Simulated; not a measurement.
# A series in temperature on BaS

Harmonic vibrational free energy, entropy and heat capacity at constant volume, per atom, from the force constants of a q mesh, imaginary modes left out; plane waves with PAW datasets, Gamma-centred k mesh. The results are calculated, by an electronic-structure code.

Structure of every row (space group P-6m2, No. 187):
```
cell vectors (Å)
   4.3657     0.0000     0.0000
  -2.1829     3.7808     0.0000
   0.0000     0.0000     3.9781
atoms (fractions of the cell vectors)
Ba  0.00000  0.00000  0.50000
S   0.66667  0.33333  0.00000
```

Settings of every row: functional PBE; dispersion none; spin none; wave cutoff 420 eV; k mesh 6x6x8; occupations fixed; smearing width 0 eV; pressure 0 GPa; phonon method linear response; q mesh 3x3x4.

Limits: field response not converged on the k mesh; phonon interpolation lacks quadrupole term; no spin-orbit coupling, which can matter with elements this heavy; the cell comes from a prototype or a list of computed structures and needn't be the stable phase.

| row | temperature (K) | phonon heat capacity (kB/atom) | phonon entropy (kB/atom) | phonon free energy (meV/atom) |
| --- | --- | --- | --- | --- |
| 1 | 200 | 2.778 | 3.805 | -9.9 |
| 2 | 300 | 2.897 | 4.959 | -47.9 |
| 3 | 400 | 2.941 | 5.799 | -94.4 |
| 4 | 500 | 2.962 | 6.458 | -147.4 |
| 5 | 600 | ? | ? | ? |
| 6 | 700 | 2.98 | 7.458 | -267.7 |
| 7 | 800 | 2.985 | 7.856 | -333.8 |
| 8 | 900 | 2.988 | 8.208 | -403 |
| 9 | 1000 | 2.99 | 8.523 | -475.1 |

Question: what phonon heat capacity and phonon entropy should row 5 give?

Worked fit of phonon heat capacity. At high temperature a harmonic heat capacity falls short of its limit by a term in 1/T², so take t = (100 K / T)². The shown rows have t = 0.25, 0.11111, 0.0625, 0.04, 0.02041, 0.01562, 0.01235, 0.01. Least squares give phonon heat capacity = 2.9996 − 0.9537 × t + 0.269 × t² kB/atom; a straight line predicts inner rows, each left out in turn, worse (root mean square 0.0016 against 0.0002 kB/atom). All shown rows lie on it to the printed digit. The constant, 2.9996 kB/atom, is to be held against the harmonic limit of 3 k_B an atom. The withheld row has t = 0.02778, so the fit gives 2.9996 − 0.9537 × (0.02778) + 0.269 × (0.02778)² = 2.973 kB/atom.

The calculation gave 2.973 kB/atom. The fit meets it to the printed digit.

Worked fit of phonon entropy. Entropy rises as the heat capacity times the change of ln T, so take t = ln(T / 300 K). The shown rows have t = -0.4055, 0, 0.2877, 0.5108, 0.8473, 0.9808, 1.0986, 1.204. Least squares give phonon entropy = 4.9646 + 2.89006 × t + 0.05694 × t² kB/atom; a straight line predicts inner rows, each left out in turn, worse (root mean square 0.014 against 0.0043 kB/atom). The rows lie off it by 0.003, -0.006, -0.002, 0.002, 0.004, 0.002, 0.000, -0.004 (root mean square 0.0033 kB/atom), a smooth pattern that one more power would take up: the form is only approximate. The slope at t = 0, 2.89 kB/atom, estimates the heat capacity at 300 K. The withheld row has t = 0.6931, so the fit gives 4.9646 + 2.89006 × (0.6931) + 0.05694 × (0.6931)² = 6.995 kB/atom.

The calculation gave 6.999 kB/atom. The fit lies 0.004 kB/atom (0.085 % of the column's range) below it; its largest miss of a shown row is 0.006 kB/atom.

The other values of row 5: phonon free energy -205.4 meV/atom.

Run time: the PBE phonon run behind this took 4.9 min (wall time) on one thread of Arm Neoverse V2, with a peak memory of 0.68 GiB. Launch command: `dft run input.yaml --threads 1 --pin off --max-ram 2048MiB --backend cpu --events-out ev --progress --plain --runs-dir out`. The host was shared, and the program was a development build.
